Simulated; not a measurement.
# Calculated with an electronic-structure code: YPO$_{4}$, relaxation

The command:

```bash
dft run input.yaml --threads 2 --pin off --max-ram 3584MiB --backend cpu --events-out ev --progress --plain --runs-dir out
```

The input file (plane waves):

```yaml
crystal:
  lattice:
    - [-3.396367, 3.396367, 3.09025]
    - [3.396367, -3.396367, 3.09025]
    - [3.396367, 3.396367, -3.09025]
  atoms:
    - { symbol: "Y", position: [0.0, 0.0, 0.0] }
    - { symbol: "Y", position: [0.75, 0.25, 0.5] }
    - { symbol: P, position: [0.5, 0.5, 0.0] }
    - { symbol: P, position: [0.25, 0.75, 0.5] }
    - { symbol: O, position: [0.477, 0.301, 0.176] }
    - { symbol: O, position: [0.051, 0.375, 0.324] }
    - { symbol: O, position: [0.125, 0.301, 0.824] }
    - { symbol: O, position: [0.051, 0.727, 0.676] }
    - { symbol: O, position: [0.273, 0.949, 0.324] }
    - { symbol: O, position: [0.699, 0.523, 0.824] }
    - { symbol: O, position: [0.625, 0.949, 0.676] }
    - { symbol: O, position: [0.699, 0.875, 0.176] }
  symmetry: { tolerance: 0.0003 }
kpoints:
  mp_grid: { grid: [5, 5, 5], shift: [0, 0, 0] }
magnetization:
  spin_polarized: false
scf:
  occupations: { method: methfessel_paxton, width: 0.0121 }
  lower_state_search: "off"
hamiltonian:
  pseudopotentials: { kind: paw }
  xc: pbe
basis:
  ecutwfc: 420
  fft_grid_basis: typed
relax:
  max_steps: 60
output:
  forces: true
  stress: true
  eigenvalues: true
  bader: true
  populations: true
  elf: true
  write_potential: true
  volumetric_format: npy
  dos:
    e_range: [-12, 8]
    de: 0.05
    projected: { site_lists: { O: [O], P: [P], "Y": ["Y"] } }
  write_density: true
checkpoint:
  read: saved_state
```

Origin of the cell: a known structure type with other elements, at an estimated volume, so it need not be a known compound.

The saved state is a converged single point of the same cell.

Steps:

| step | ΔF (meV/atom) | max force component (eV/Å) | SCF iterations | step was |
| --- | --- | --- | --- | --- |
| 1 | 0.0 | 5.197 | 5 | accepted |
| 2 | -318.4 | 3.028 | 6 | accepted |
| 3 | -412.5 | 2.501 | 6 | accepted |
| 4 | -456.1 | 0.117 | 5 | accepted |
| 5 | -456.3 | 0.003 | 4 | accepted |
| 6 | -456.3 | 0.003 | 3 | accepted |

Step 1, with forces in eV/Å:

```xyz
12
Lattice="-3.396 3.396 3.090 3.396 -3.396 3.090 3.396 3.396 -3.090" Properties=species:S:1:pos:R:3:forces:R:3 pbc="T T T" step=1
Y     0.000    0.000    0.000    0.000    0.000    0.000
Y     0.000    3.396    1.545    0.000    0.000    0.000
P     0.000    0.000    3.090    0.000    0.000    0.000
P     3.396    0.000    1.545    0.000    0.000    0.000
O     0.000    1.196    1.860    0.000   -2.401    5.197
O     2.201    0.000    0.315    2.401    0.000    5.197
O     3.396    2.201   -1.230    0.000    2.401    5.197
O     4.592    0.000    0.315   -2.401    0.000    5.197
O     3.396   -1.196    2.775    0.000    2.401   -5.197
O     2.201    3.396    1.230    2.401    0.000   -5.197
O     3.396    1.196    2.775    0.000   -2.401   -5.197
O     1.196    0.000    4.320   -2.401    0.000   -5.197
```

Step 2, with forces in eV/Å:

```xyz
12
Lattice="-3.396 3.396 3.090 3.396 -3.396 3.090 3.396 3.396 -3.090" Properties=species:S:1:pos:R:3:forces:R:3 pbc="T T T" step=2
Y     0.000    0.000    0.000    0.000    0.000    0.000
Y     0.000    3.396    1.545    0.000    0.000    0.000
P     0.000    0.000    3.090    0.000    0.000    0.000
P     3.396    0.000    1.545    0.000    0.000    0.000
O     0.000    1.203    1.980    0.000   -1.934    3.028
O     2.194    0.000    0.434    1.934    0.000    3.028
O     3.396    2.194   -1.111    0.000    1.934    3.028
O     4.599    0.000    0.434   -1.934    0.000    3.028
O     3.396   -1.203    2.656    0.000    1.934   -3.028
O     2.194    3.396    1.111    1.934    0.000   -3.028
O     3.396    1.203    2.656    0.000   -1.934   -3.028
O     1.203    0.000    4.201   -1.934    0.000   -3.028
```

Step 3, with forces in eV/Å:

```xyz
12
Lattice="-3.396 3.396 3.090 3.396 -3.396 3.090 3.396 3.396 -3.090" Properties=species:S:1:pos:R:3:forces:R:3 pbc="T T T" step=3
Y     0.000    0.000    0.000    0.000    0.000    0.000
Y     0.000    3.396    1.545    0.000    0.000    0.000
P     0.000    0.000    3.090    0.000    0.000    0.000
P     3.396    0.000    1.545    0.000    0.000    0.000
O     0.000    1.152    2.117    0.000    2.501   -1.367
O     2.244    0.000    0.572   -2.501    0.000   -1.367
O     3.396    2.244   -0.973    0.000   -2.501   -1.367
O     4.549    0.000    0.572    2.501    0.000   -1.367
O     3.396   -1.152    2.518    0.000   -2.501    1.367
O     2.244    3.396    0.973   -2.501    0.000    1.367
O     3.396    1.152    2.518    0.000    2.501    1.367
O     1.152    0.000    4.063    2.501    0.000    1.367
```

Step 4, with forces in eV/Å:

```xyz
12
Lattice="-3.396 3.396 3.090 3.396 -3.396 3.090 3.396 3.396 -3.090" Properties=species:S:1:pos:R:3:forces:R:3 pbc="T T T" step=4
Y     0.000    0.000    0.000    0.000    0.000    0.000
Y     0.000    3.396    1.545    0.000    0.000    0.000
P     0.000    0.000    3.090    0.000    0.000    0.000
P     3.396    0.000    1.545    0.000    0.000    0.000
O     0.000    1.208    2.116    0.000   -0.117   -0.014
O     2.188    0.000    0.571    0.117    0.000   -0.014
O     3.396    2.188   -0.975    0.000    0.117   -0.014
O     4.605    0.000    0.571   -0.117    0.000   -0.014
O     3.396   -1.208    2.520    0.000    0.117    0.014
O     2.188    3.396    0.975    0.117    0.000    0.014
O     3.396    1.208    2.520    0.000   -0.117    0.014
O     1.208    0.000    4.065   -0.117    0.000    0.014
```

Step 6, with forces in eV/Å:

```xyz
12
Lattice="-3.396 3.396 3.090 3.396 -3.396 3.090 3.396 3.396 -3.090" Properties=species:S:1:pos:R:3:forces:R:3 pbc="T T T" step=6
Y     0.000    0.000    0.000    0.000    0.000    0.000
Y     0.000    3.396    1.545    0.000    0.000    0.000
P     0.000    0.000    3.090    0.000    0.000    0.000
P     3.396    0.000    1.545    0.000    0.000    0.000
O     0.000    1.203    2.111    0.000   -0.003    0.002
O     2.193    0.000    0.566    0.003    0.000    0.002
O     3.396    2.193   -0.979    0.000    0.003    0.002
O     4.600    0.000    0.566   -0.003    0.000    0.002
O     3.396   -1.203    2.524    0.000    0.003   -0.002
O     2.193    3.396    0.979    0.003    0.000   -0.002
O     3.396    1.203    2.524    0.000   -0.003   -0.002
O     1.203    0.000    4.069   -0.003    0.000   -0.002
```

| Item | Value |
| --- | --- |
| Free energy lowered by | 456.3 meV/atom |
| Final pressure | 3.53 GPa |
| Relaxation steps listed | 6 |
| Gap on the mesh | 5.92 eV |

Caveats: the SCF threshold is looser than advised for a stress; the given cell is far from equilibrium, with atoms too close or a volume far off; the relaxation held the start's symmetry, so the end may be a saddle point.

It ran for 2.1 min on 2 threads of Arm Neoverse N1 (shared host), peak memory 0.6 GiB, from a saved density.
